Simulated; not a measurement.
Method: DFT PBE, scalar-relativistic, plane waves, PAW. All cells share a 420 eV cutoff and Γ-centred k meshes spaced at most about 0.3 Å⁻¹ (2π included). No spin polarisation.

These are static total energies at zero pressure.

Compare these two cells of Ga3B2As5, each relaxed at this level.

1.

Space group I-4m2 (No. 119). a = 3.758 Å, b = 3.758 Å, c = 27.526 Å, α = 90.00°, β = 90.00°, γ = 90.00°
```
atom  site  symmetry       x       y       z
  Ga    2a      -4m2  0.0000  0.0000  0.0000
  Ga    4e      2mm.  0.0000  0.0000  0.1948
   B    4e      2mm.  0.5000  0.5000  0.0973
  As    4f      2mm.  0.0000  0.5000  0.0559
  As    4f      2mm.  0.5000  0.0000  0.1387
  As    2c      -4m2  0.0000  0.5000  0.2500
```

2.

Space group I-4m2 (No. 119). a = 3.760 Å, b = 3.760 Å, c = 27.455 Å, α = 90.00°, β = 90.00°, γ = 90.00°
```json
{"atom": "Ga", "site": "4e", "symmetry": "2mm.", "x": "0.5000", "y": "0.5000", "z": "0.3891"}
{"atom": "Ga", "site": "2b", "symmetry": "-4m2", "x": "0.5000", "y": "0.5000", "z": "0.0000"}
{"atom": "B", "site": "4e", "symmetry": "2mm.", "x": "0.5000", "y": "0.5000", "z": "0.2084"}
{"atom": "As", "site": "4f", "symmetry": "2mm.", "x": "0.5000", "y": "0.0000", "z": "0.3329"}
{"atom": "As", "site": "4f", "symmetry": "2mm.", "x": "0.0000", "y": "0.5000", "z": "0.4445"}
{"atom": "As", "site": "2c", "symmetry": "-4m2", "x": "0.0000", "y": "0.5000", "z": "0.2500"}
```

Question: Which arrangement of the elements on these sites is preferred, and by what margin?

Answer: Cell 2 is lower, by 14 meV/atom. The two share one framework of sites and differ in which element sits where. Cell 1 has Ga and B ordered on zinc blende sites, space group I-4m2 (No. 119), 19.4 Å³/atom and a gap of 0.49 eV on its mesh; cell 2 has Ga and B ordered on zinc blende sites, space group I-4m2 (No. 119), 19.4 Å³/atom and a gap of 0.24 eV. Counting As atoms around B and Ga (those within 1.25 times the shortest such distance or 1.15 times the sum of covalent radii, 1.27 where that leaves under three), cell 1 and cell 2 both have Ga 4, B 4. In cell 1, Ga on a site of symmetry -4m2 has 4 As at 2.43 Å; around B lie 4 As at 2.20 Å; around As on a site of symmetry 2mm lie 2 B at 2.20 Å and 2 Ga at 2.43 Å; 3 more sites not described. In cell 2, Ga on a site of symmetry 2mm has 4 As at 2.42–2.43 Å; B is surrounded by 4 As at 2.20 Å; As on a site of symmetry 2mm has 2 B at 2.20 Å and 2 Ga at 2.43 Å; 3 more sites not described. Both come from invented guesses. Shaken at random and relaxed again, cell 1 came back.

Kohn–Sham gaps at this level usually fall short of measured ones. Cells without such a test can be saddle points.
